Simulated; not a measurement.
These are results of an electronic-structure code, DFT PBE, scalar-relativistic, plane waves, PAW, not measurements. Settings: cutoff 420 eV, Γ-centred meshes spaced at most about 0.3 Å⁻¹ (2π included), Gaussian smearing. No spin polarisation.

Temperature and zero-point effects are left out.

Two forms of Hf₃ZrS₈ were relaxed alike.

A.

```yaml
crystal:
  lattice:
    - [6.81570, -3.66117, 0.00000]
    - [6.81570, 3.66117, 0.00000]
    - [-0.00052, 0.00000, 6.33891]
  atoms:
    - { symbol: Zr, position: [0.50000, 0.50000, 0.50000] }
    - { symbol: Hf, position: [0.24968, 0.75033, 0.00000] }
    - { symbol: Hf, position: [0.75033, 0.24968, 0.00000] }
    - { symbol: Hf, position: [0.00000, 0.00000, 0.50000] }
    - { symbol: S, position: [0.10601, 0.10601, 0.16698] }
    - { symbol: S, position: [0.60620, 0.60620, 0.16409] }
    - { symbol: S, position: [0.35447, 0.85794, 0.66778] }
    - { symbol: S, position: [0.85794, 0.35447, 0.66778] }
    - { symbol: S, position: [0.14206, 0.64553, 0.33222] }
    - { symbol: S, position: [0.64553, 0.14206, 0.33222] }
    - { symbol: S, position: [0.39381, 0.39381, 0.83591] }
    - { symbol: S, position: [0.89399, 0.89399, 0.83302] }
```

B.

```yaml
crystal:
  lattice:
    - [3.66017, 0.00000, 0.00000]
    - [-1.83008, 3.16980, 0.00000]
    - [0.00000, 0.00000, 27.33459]
  atoms:
    - { symbol: Zr, position: [0.00000, 0.00000, 0.50000] }
    - { symbol: Hf, position: [0.00000, 0.00000, 0.74943] }
    - { symbol: Hf, position: [0.00000, 0.00000, 0.00000] }
    - { symbol: Hf, position: [0.00000, 0.00000, 0.25057] }
    - { symbol: S, position: [0.33333, 0.66667, 0.80221] }
    - { symbol: S, position: [0.33333, 0.66667, 0.05278] }
    - { symbol: S, position: [0.33333, 0.66667, 0.30335] }
    - { symbol: S, position: [0.33333, 0.66667, 0.55340] }
    - { symbol: S, position: [0.66667, 0.33333, 0.94722] }
    - { symbol: S, position: [0.66667, 0.33333, 0.19779] }
    - { symbol: S, position: [0.66667, 0.33333, 0.44660] }
    - { symbol: S, position: [0.66667, 0.33333, 0.69665] }
```

Question: Which placement of the atoms is lower in energy, and by how much?

Answer: They are level within the accuracy (under 1 meV/atom apart). The two share one framework of sites and differ in which element sits where. A has Zr and Hf ordered on cadmium iodide sites, space group C2/m (No. 12), 26.4 Å³/atom and a gap of 1.19 eV on its mesh; B has Zr and Hf ordered on cadmium iodide sites, space group P-3m1 (No. 164), 26.4 Å³/atom and a gap of 1.11 eV. Counting S atoms around Hf and Zr (those within 1.25 times the shortest such distance or 1.15 times the sum of covalent radii), A and B both have Hf 6, Zr 6. Both come from invented guesses. Shaken at random and relaxed again, B came back. Checks on A: no imaginary mode at Γ (other wave vectors untested).

No dispersion correction is applied, so the spacing and binding between layers, chains or molecules are poorly described (C2/m, P-3m1), and this can change margins and order among such cells. These runs have no spin–orbit coupling, which can matter for Hf. Kohn–Sham gaps at this level usually fall short of measured ones. Cells without such a test can be saddle points.
